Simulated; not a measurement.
# Mo2S4 sheet: levels of theory, part 2 of 2

The task, for Mo2S4 sheet: compare levels of theory; the runs are relaxing the atoms and single point.

unnamed code; DFT PBE+D3(BJ), scalar-relativistic, plane waves, PAW, and further levels as typed in the inputs. Earlier steps stand in the parts before.

## 5. Single point: HSE06, no spin, mesh 6×6×1

It takes the final geometry of step 2.

input.yaml reads:

```yaml
crystal:
  lattice:
    - [3.1916, 0.0, 0.0]
    - [-1.5958, 2.7640066787, 0.0]
    - [0.0, 0.0, 42.3539999998]
  atoms:
    - { symbol: S, position: [0.6666666667, 0.3333333333, 0.2140892755] }
    - { symbol: Mo, position: [0.3333333333, 0.6666666667, 0.2507863756] }
    - { symbol: S, position: [0.6666666667, 0.3333333333, 0.2874499267] }
    - { symbol: S, position: [0.3333333333, 0.6666666667, 0.3565742505] }
    - { symbol: Mo, position: [0.6666666667, 0.3333333333, 0.3932378016] }
    - { symbol: S, position: [0.3333333333, 0.6666666667, 0.4299349017] }
  periodic: [true, true, false]
scf:
  occupations: { method: gaussian, width: 0.01 }
  n_extra_bands: 8
output:
  eigenvalues: true
  eigenstates:
    kpoints:
      - [0.333333, 0.333333, 0.0]
      - [0.0, 0.0, 0.0]
      - [0.166667, 0.166667, 0.0]
      - [0.175, 0.175, 0.0]
      - [0.183333, 0.183333, 0.0]
    top_band: c8
    e_range: [-2.5, 3]
  write_density: true
  write_potential: true
  elf: true
  volumetric_format: npy
kpoints:
  mp_grid: { grid: [6, 6, 1] }
hamiltonian:
  xc: hse06
```

The run is started by

```console
> dft run input.yaml --threads 4 --pin off --max-ram 14336MiB --backend cpu --events-out ev --progress --plain --runs-dir out
```

Log:

```text
Warning: RAYON_NUM_THREADS=4 ignored (pool sized by the plan → 4); use --threads N
scf.n_extra_bands = 8 over 26 filled bands (N_el = 52.0): the run solves 34 bands
Engine: dft, x86_64-unknown-linux-gnu
Pseudopotentials: kind: paw
Pseudopotential: S, paw, valence charge 6, recommended cutoff 420 eV (normal), S.paw
Pseudopotential: Mo, paw, valence charge 14, recommended cutoff 420 eV (normal), Mo.paw
Functional definition: HSE06
  parameter a = 0.25
  parameter omega = 0.11/bohr
  exchange = pbe_x - a*pbe_x_sr(omega) + a*exact_x_sr(omega)
  correlation = pbe_c
Crystal: 6 atoms, lattice volume = 373.630 Å³
Basis set: ecut = 420 eV, 7389 PW (Γ)
Bands: 34, of which v1, the nominal top of the filled ones, is band 26 counted from 1 (25 counted from 0)
Symmetry: 12 space group operations
Space group: P-3m1 (ITA 164), of the structure as read, at distance tolerance 7.2e-5 Å
k-points: 7 of 36
Non-local potential: S, projectors of the file, l = 0: 2, l = 1: 2, l = 2: 2
Non-local potential: Mo, projectors of the file, l = 0: 3, l = 1: 2, l = 2: 2, l = 3: 1
PAW form: soft (Blöchl's): semilocal exchange-correlation on the pseudo side does not see the compensation charge
PAW frozen core: S, regenerated for the run's functional, and the local potential with it (the file was generated under x = pbe(κ = 0.804, μ = 0.2195149727645171), c = pbe(β = 0.06672455060314922))
PAW frozen core: Mo, regenerated for the run's functional, and the local potential with it (the file was generated under x = pbe(κ = 0.804, μ = 0.2195149727645171), c = pbe(β = 0.06672455060314922))
PAW one-centre angular grid: S, 110 points (default); XC on 64 Gauss nodes
PAW one-centre angular grid: Mo, 590 points (default); XC on 64 Gauss nodes
Initial density: superposition of atomic densities (neutral atoms: chi_scale 0, normalization atom), corrected by the library's trained network
Initial wavefunctions: pseudopotential atomic-orbital guess
Functional: x = pbe(κ = 0.804, μ = 0.2195149727645171), c = pbe(β = 0.06672455060314922), warm-up for x = pbe(κ = 0.804, μ = 0.2195149727645171) + 0.25 (exact − pbe) at short range (hse, ω = 0.20786987370883472 Å⁻¹), c = pbe(β = 0.06672455060314922); HSE06 as pw.x's `hse` composes it (authors' and Libxc's form: `xc: wpbeh`)
SCF iter   1: F=—  HF=-13525.551425 eV  |F-HF|=—  |Δ(HF+E_count)|=         —  Δρ=3.14e-3  dr2=7.20e-2  ethr=1.77e-3  ⟨swp⟩=6.6  Hψ=1137  notcnv=0
preconditioner: auto → none  [insulator: Δε(μ)=0.988 eV  Ē_g=8.059 eV  σ=0.010 eV  W_gap=1.00  n_scr=26 (ndim 8)  ℏωp=11.5 eV  f_vac=0.698  D(μ)=0.00/eV (n_scr^D=0)]
SCF iter   2: F=—  HF=-13525.672346 eV  |F-HF|=—  |Δ(HF+E_count)|=   1.21e-1  Δρ=5.32e-3  dr2=1.27e0  ethr=1.39e-4  ⟨swp⟩=5.4  Hψ=788  notcnv=0
SCF iter   3: F=—  HF=-13525.560474 eV  |F-HF|=—  |Δ(HF+E_count)|=   1.12e-1  Δρ=1.40e-3  dr2=7.58e-3  ethr=1.39e-4  ⟨swp⟩=4.7  Hψ=689  notcnv=0
iter 4 solved again at ethr=5.91e-7 eV; its pass at ethr=1.46e-5 eV (dr2=3.07e-4 eV) is discarded
SCF iter   4: F=—  HF=-13525.563936 eV  |F-HF|=—  |Δ(HF+E_count)|=   3.46e-3  Δρ=3.25e-4  dr2=3.68e-4  ethr=5.91e-7  ⟨swp⟩=4.0  Hψ=1136  notcnv=0
eigensolver tolerance schedule calibrated: the retry pair's looser diagonalisation under-reported the residual by θ = 0.16 (0.12/decade); ethr = c·dr2/N_el runs at the constant in force after the calibration composes with the one it found (an armed cap, an earlier calibration), c = 7.1e-2
SCF iter   5: F=—  HF=-13525.564049 eV  |F-HF|=—  |Δ(HF+E_count)|=   1.14e-4  Δρ=1.54e-4  dr2=2.06e-4  ethr=5.05e-7  ⟨swp⟩=3.4  Hψ=551  notcnv=0
SCF iter   6: F=-13525.563966 eV  HF=-13525.564038 eV  |F-HF|=7.21e-5  |Δ(HF+E_count)|=   1.11e-5  Δρ=8.94e-5  dr2=8.32e-5  ethr=2.82e-7  ⟨swp⟩=3.3  Hψ=500  notcnv=0
SCF 1 stopped early in 6 iterations: F = -13525.563966 eV  dr2 = 8.32e-5
Initial density: handed on by an earlier stage of this run
Initial wavefunctions: those handed on with the density
Functional: x = pbe(κ = 0.804, μ = 0.2195149727645171) + 0.25 (exact − pbe) at short range (hse, ω = 0.20786987370883472 Å⁻¹), c = pbe(β = 0.06672455060314922); HSE06 as pw.x's `hse` composes it (authors' and Libxc's form: `xc: wpbeh`)
Exchange kernel: α = 0.2500, screened, ω = 0.2079 Å⁻¹, Wigner–Seitz truncation, v(0) = 1044.5556 eV·Å³, q-mesh 6×6×1, nearest image of the exchange supercell L = 19.15 Å, pair-density grid 20×20×288, without the augmentation charges, whose exchange is taken in its separable form by FFT convolution over the k-point mesh (the finest that the files' search goes to), smooth part of the exact exchange by density-matrix convolution
Frozen-core exchange: fock
SCF iter   1: F=—  HF=-13531.615776 eV  |F-HF|=—  |Δ(HF+E_count)|=         —  Δρ=6.56e-3  dr2=3.36e-1  ethr=1.60e-6  ⟨swp⟩=7.9  Hψ=1174  notcnv=0
preconditioner: auto → none  [insulator: Δε(μ)=1.559 eV  Ē_g=9.561 eV  σ=0.010 eV  W_gap=1.00  n_scr=26 (ndim 8)  ℏωp=11.5 eV  f_vac=0.698  D(μ)=0.00/eV (n_scr^D=0)]
SCF iter   2: F=—  HF=-13531.700662 eV  |F-HF|=—  |Δ(HF+E_count)|=   8.49e-2  Δρ=8.83e-3  dr2=9.44e-1  ethr=1.60e-6  ⟨swp⟩=5.9  Hψ=1088  notcnv=0  recentre
SCF iter   3: F=—  HF=-13531.562227 eV  |F-HF|=—  |Δ(HF+E_count)|=   1.38e-1  Δρ=2.92e-3  dr2=5.36e-2  ethr=1.60e-6  ⟨swp⟩=6.1  Hψ=1088  notcnv=0
SCF iter   4: F=—  HF=-13531.550087 eV  |F-HF|=—  |Δ(HF+E_count)|=   1.21e-2  Δρ=3.63e-4  dr2=1.94e-3  ethr=1.60e-6  ⟨swp⟩=5.0  Hψ=875  notcnv=0
SCF iter   5: F=—  HF=-13531.565187 eV  |F-HF|=—  |Δ(HF+E_count)|=   1.51e-2  Δρ=6.56e-4  dr2=1.79e-3  ethr=4.24e-7  ⟨swp⟩=4.4  Hψ=828  notcnv=0
SCF iter   6: F=—  HF=-13531.564703 eV  |F-HF|=—  |Δ(HF+E_count)|=   4.85e-4  Δρ=9.54e-5  dr2=7.71e-5  ethr=4.24e-7  ⟨swp⟩=3.9  Hψ=671  notcnv=0
SCF iter   7: F=—  HF=-13531.565124 eV  |F-HF|=—  |Δ(HF+E_count)|=   4.22e-4  Δρ=1.31e-4  dr2=7.09e-5  ethr=2.19e-8  ⟨swp⟩=5.0  Hψ=754  notcnv=0
SCF iter   8: F=-13531.565106 eV  HF=-13531.565106 eV  |F-HF|=1.61e-7  |Δ(HF+E_count)|=   1.81e-5  Δρ=1.02e-5  dr2=2.63e-6  ethr=2.19e-8  ⟨swp⟩=3.3  Hψ=599  notcnv=0
SCF 2 stopped early in 8 iterations: F = -13531.565106 eV  dr2 = 2.63e-6
hybrid outer 1: dexx = +1.753e-2 eV, tail = 2.58e-5 eV
Exchange kernel: α = 0.2500, screened, ω = 0.2079 Å⁻¹, Wigner–Seitz truncation, v(0) = 1044.5556 eV·Å³, q-mesh 6×6×1, nearest image of the exchange supercell L = 19.15 Å, pair-density grid 20×20×288, without the augmentation charges, whose exchange is taken in its separable form by FFT convolution over the k-point mesh (the finest that the files' search goes to), smooth part of the exact exchange by density-matrix convolution
Frozen-core exchange: fock
SCF iter   1: F=—  HF=-13531.565045 eV  |F-HF|=—  |Δ(HF+E_count)|=         —  Δρ=2.72e-5  dr2=1.59e-6  ethr=2.49e-7  ⟨swp⟩=3.3  Hψ=573  notcnv=0
preconditioner: auto → none  [insulator: Δε(μ)=1.482 eV  Ē_g=9.459 eV  σ=0.010 eV  W_gap=1.00  n_scr=26 (ndim 8)  ℏωp=11.5 eV  f_vac=0.698  D(μ)=0.00/eV (n_scr^D=0)]
SCF iter   2: F=—  HF=-13531.565045 eV  |F-HF|=—  |Δ(HF+E_count)|=   1.36e-7  Δρ=1.00e-5  dr2=2.05e-7  ethr=2.23e-9  ⟨swp⟩=3.7  Hψ=535  notcnv=0
SCF iter   3: F=-13531.565045 eV  HF=-13531.565045 eV  |F-HF|=2.92e-8  |Δ(HF+E_count)|=   4.71e-7  Δρ=3.73e-6  dr2=4.63e-8  ethr=2.35e-10  ⟨swp⟩=4.0  Hψ=578  notcnv=0
SCF 3 converged in 3 iterations: F = -13531.565045 eV  dr2 = 4.63e-8
hybrid outer 2: dexx = +8.353e-7 eV, tail = 1.11e-7 eV, Δε = 1.32e-3 eV (about 8.91e-5 eV left of the loop's levels)
NSCF: frozen V_eff on 5 k-points
WARN: The output density's exchange-correlation potential varies sharply where the density is thin. Do not read a vacuum level from v_tot or v_xc, or from such a field of the output density. On a cell that repeats whose density bears no net charge and no dipole along the vacuum's axis use v_es (v_loc + v_h of the components); under efield.dipole_correction with no amplitude use v_es + v_field, which holds any external_charges[].barrier, or the levels of the report's work_function block, which leave it out; under a non-zero efield.amplitude the vacuum is tilted and has no level; on a cell that repeats and bears such a dipole with no correction it is tilted too, and efield.dipole_correction with no amplitude gives each side of its ramp a level where efield: is served; in a cell that repeats whose density bears a net charge (total_charge, or a fill off its count) it is curved and has none; of a slab under crystal.periodic whose density bears no net charge use v_es, which has a level on each side, short of where the two are joined; of another it falls or rises all the way out and has none; of a slab beside external_charges read slab_vacuum_level instead, which it has where they leave it neutral. The grid or the basis barely resolves most such structure, and the values can differ between equally converged runs; as a rule a tighter scf.convergence.dr2_threshold does not remove it. Where the density itself ripples (under the LDA too) a higher basis.ecutwfc lessens it. The files hold the spikes' plane waves up to the density's cutoff. Files: v_tot_of_output_density and the like, and their columns of v_z.tsv (output.write_potential); v_xc_of_output_density and the like, and their columns of v_comp_z.tsv (output.write_potential_components). Measured: with its Gaussian average of σ = 0.25 Å subtracted twice, the exchange-correlation potential is over 0.1 eV at 702 of the grid points where the equally averaged density (valence and model cores) is under 1e-3 e/Å³, and 0.654 eV at the most among them, at an averaged density of 2.5e-4 e/Å³. The input density's (outcome.potential() and, of a run that writes arrays, v_tot and v_xc) is over 0.1 eV, so measured, at 702 points of its own thin density, 0.654 eV at the most. See output.write_potential in the manual, Limitations
hybrid SCF converged: 2 outer / 11 inner (+6 warm-up), last move |dexx| = 8.35e-7 eV, tail = 1.11e-7 eV
Stability not checked: this state was not tested for a lower state beside it, because the functional holds exact exchange (a hybrid, or Hartree-Fock), whose exchange loop this test does not read (fock_operator; see scf.lower_state_search)
Free energy (F): -13531.565045 eV
Frozen-core exchange: fock
Harris-Foulkes:  -13531.565045 eV  (|F-HF|=2.92e-8)
Internal energy: -13531.565045 eV  (E = F + TS)
E sigma→0 (E₀):  -13531.565045 eV
Fermi energy:    -5.065223 eV
--- Per-component energies (eV) ---
  E_band       = -1247.276640
  E_kinetic    = 1306.004583
  E_local      = -193829.166715  (includes V_loc(G=0)·N_el)
  E_nonlocal   = 393.889705
  E_hartree    = 96038.486048
  E_xc         = -606.505657
  E_vxc        = -645.668818  (∫ρ·V_xc dr)
  E_exx        = -128.648982  (= α·E_x^exact, valence–valence)
  E_paw        = -8827.659524  (= ΣΔE_a)
  E_vpaw       = -292.019994  (= ΣTr[D̂ρ^β])
  E_aug_tail   = 0.000083  (compensation charges beyond the density's cutoff)
  E_ewald      = 92123.287297
  E_core_change = -1.251883  (= ΣΔE_core)
  E_smearing   = -0.000000  (= −TS)
  E_closure    = -0.000000  (closes the sum)
  Σ components = -13531.565045   (vs F -13531.565045, Δ=1.82e-12)
--- Band table (eV; the first three rows and the last of 7) ---
  k-point 0: bands = ["-71.2864", "-71.2864", "-44.0097", "-44.0096", "-43.7747", "-43.7747", "-43.7747", "-43.7747", "-22.2064", "-22.0189", "-20.7686", "-20.4789", "-13.1407", "-12.4745", "-9.4877", "-9.4877", "-9.4763", "-9.4763", "-9.0537", "-8.1693", "-8.1693", "-8.1334", "-8.1334", "-7.8043", "-6.5801", "-5.8061", "-2.9509", "-2.9509", "-2.9243", "-2.9243", "-2.7261", "-2.7261", "-2.6068", "-2.6068"]
  k-point 1: bands = ["-71.2755", "-71.2755", "-43.9878", "-43.9877", "-43.8877", "-43.8877", "-43.8005", "-43.8005", "-21.7729", "-21.5898", "-20.5795", "-20.3251", "-12.6823", "-12.0345", "-10.3374", "-10.2877", "-9.9634", "-9.4572", "-9.0458", "-9.0163", "-8.7842", "-8.7412", "-7.9184", "-7.4451", "-6.8207", "-6.5607", "-3.4905", "-3.2564", "-3.1913", "-3.1337", "-3.0335", "-2.8653", "-2.3024", "-2.2155"]
  k-point 2: bands = ["-71.2536", "-71.2535", "-44.1082", "-44.1082", "-43.9435", "-43.9433", "-43.8517", "-43.8517", "-20.7590", "-20.6089", "-20.1407", "-19.9854", "-12.5133", "-12.2347", "-11.3892", "-11.0874", "-10.9348", "-10.6049", "-9.6955", "-9.6389", "-8.4677", "-8.1552", "-8.1343", "-8.0544", "-7.5877", "-7.4357", "-3.6283", "-3.5649", "-3.5203", "-3.1880", "-2.3497", "-1.8743", "-1.5275", "-1.3065"]
  k-point 6: bands = ["-71.2371", "-71.2371", "-44.0983", "-44.0983", "-44.0645", "-44.0644", "-43.9102", "-43.9102", "-19.7759", "-19.7759", "-19.6736", "-19.6736", "-12.5375", "-12.4238", "-11.6863", "-11.6863", "-11.0567", "-10.8906", "-10.5766", "-10.5766", "-9.7049", "-9.7049", "-8.8399", "-8.8399", "-6.4706", "-6.3720", "-4.3244", "-4.3244", "-2.8570", "-2.2042", "-2.0923", "-2.0923", "-0.5889", "-0.5889"]
  the weakly bound empty levels are not read free of the cell's end (exact_exchange)
```

It took 1.8 min on 4 threads of Intel Xeon 6975P-C (Granite Rapids), shared host; peak memory 5.4 GiB.

Density in a lattice plane of the grid's cell (edges 3.19 and 42.35 Å, at 0.333 of the third edge), which holds S and Mo.

Ten even steps from '0' (0.00 e/Å³) to '9' (6.32 e/Å³):
```
000000
000000
000000
000000
000000
000000
000000
000000
000000
000000
000000
000595
000000
000111
010000
000111
000000
000000
000000
000000
```
Columns run along the first of these edges and rows up along the second, over one cell in 6 and 20 even steps from the bottom left corner. Atoms in the plane (fractional): S at (0.67, 0.21), S at (0.67, 0.29), Mo at (0.67, 0.39).

ELF in the same plane.

Ten even steps from ' ' (0.00) to '@' (0.91):
```
            
            
            
            
            
            
            
            
            
            
**%%++..  ..
::--::##**##
##%%##--..::
**  **@@@@@@
::==::......
**  **@@@@@@
            
            
            
            
```
Columns run along the first of these edges and rows up along the second, over one cell in 6 and 20 even steps from the bottom left corner. Atoms in the plane (fractional): S at (0.67, 0.21), S at (0.67, 0.29), Mo at (0.67, 0.39).

Both are smooth fields of the valence electrons: close to the nuclei they are not physical.

The highest ELF values outside the cores: 0.96 beside S, off the lines to its neighbours, 0.9 Å from S; 0.87 on the S–Mo line, 0.8 Å from S; 0.48 between the atoms, 1.8 Å from Mo.

## 6. Single point: HSE06 with spin-orbit coupling

It takes the final geometry of step 2.

Changes to input.yaml since step 5:

```diff
@@ -27,6 +27,2 @@
     e_range: [-2.5, 3]
-  write_density: true
-  write_potential: true
-  elf: true
-  volumetric_format: npy
 kpoints:
@@ -35 +31,5 @@
   xc: hse06
+  pseudopotentials: { kind: paw_fr }
+magnetization:
+  noncollinear: true
+  spin_orbit: true
```

The run is started by

```console
> dft run input.yaml --threads 4 --pin off --max-ram 14336MiB --backend cpu --events-out ev --progress --plain --runs-dir out
```

Log, cut to the lines that bear on the results:

```text
Warning: RAYON_NUM_THREADS=4 ignored (pool sized by the plan → 4); use --threads N
scf.n_extra_bands = 8 over 52 filled bands (N_el = 52.0): the run solves 60 bands
[...]
[... 4 set-up lines as earlier in the session ...]
[...]
non-collinear run that drives no moment, with spin-orbit: no starting moment large enough to seed its density (crystal.atoms[].spin), no starting occupations that ask for one, no magnetisation constraint and no magnetic field, so the semilocal B_xc is pinned to zero
Crystal: 6 atoms, lattice volume = 373.630 Å³
Basis set: ecut = 420 eV, 7389 PW (Γ)
Bands: 60, of which v1, the nominal top of the filled ones, is band 52 counted from 1 (51 counted from 0)
[...]
hybrid outer 2: dexx = +2.374e-5 eV, tail = 6.30e-8 eV, Δε = 8.38e-3 eV (about 2.24e-4 eV left of the loop's levels)
NSCF: frozen V_eff on 5 k-points
hybrid SCF converged: 2 outer / 12 inner (+9 warm-up), last move |dexx| = 2.37e-5 eV, tail = 6.30e-8 eV
Magnetization: |M| = 0.0000 μB,  M = (+0.0000, +0.0000, +0.0000) μB
Absolute magnetization: 0.0000 μB (∫|m|)
  site 0: m = (+0.0000, +0.0000, +0.0000) μB, |m| = 0.0000 μB  (R = 0.99 Å)
  site 1: m = (+0.0000, +0.0000, +0.0000) μB, |m| = 0.0000 μB  (R = 0.99 Å)
  site 2: m = (+0.0000, +0.0000, +0.0000) μB, |m| = 0.0000 μB  (R = 0.99 Å)
  site 3: m = (+0.0000, +0.0000, +0.0000) μB, |m| = 0.0000 μB  (R = 0.99 Å)
  site 4: m = (+0.0000, +0.0000, +0.0000) μB, |m| = 0.0000 μB  (R = 0.99 Å)
  site 5: m = (+0.0000, +0.0000, +0.0000) μB, |m| = 0.0000 μB  (R = 0.99 Å)
Free energy (F): -13529.397351 eV
Frozen-core exchange: fock
[...]
E sigma→0 (E₀):  -13529.397351 eV
Fermi energy:    -5.067848 eV
[...]
--- Band table (eV; the first three rows and the last of 7) ---
[...]
  the weakly bound empty levels are not read free of the cell's end (exact_exchange)
```

It took 8.4 min on 4 threads of Intel Xeon 6975P-C (Granite Rapids), shared host; peak memory 13 GiB.

## 7. Results

This closing draws on all 2 parts.

```
step                           level   k mesh  energy (eV)  gap on the mesh (eV)     time
   2                      PBE+D3(BJ)  12×12×1   -13527.771                  1.01     12 s
   3                             PBE  12×12×1   -13525.569                  1.01    4.6 s
   4    PBE with spin-orbit coupling  12×12×1   -13527.926                  1.01     28 s
   5                           HSE06    6×6×1   -13531.565                  1.48  1.8 min
   6  HSE06 with spin-orbit coupling    6×6×1   -13529.397                  1.47  8.4 min
```

Totals of different systems or levels have different zeros; only balanced differences at one level mean anything.

The rows set the runs side by side; convergence of the settings was not tested in this session.
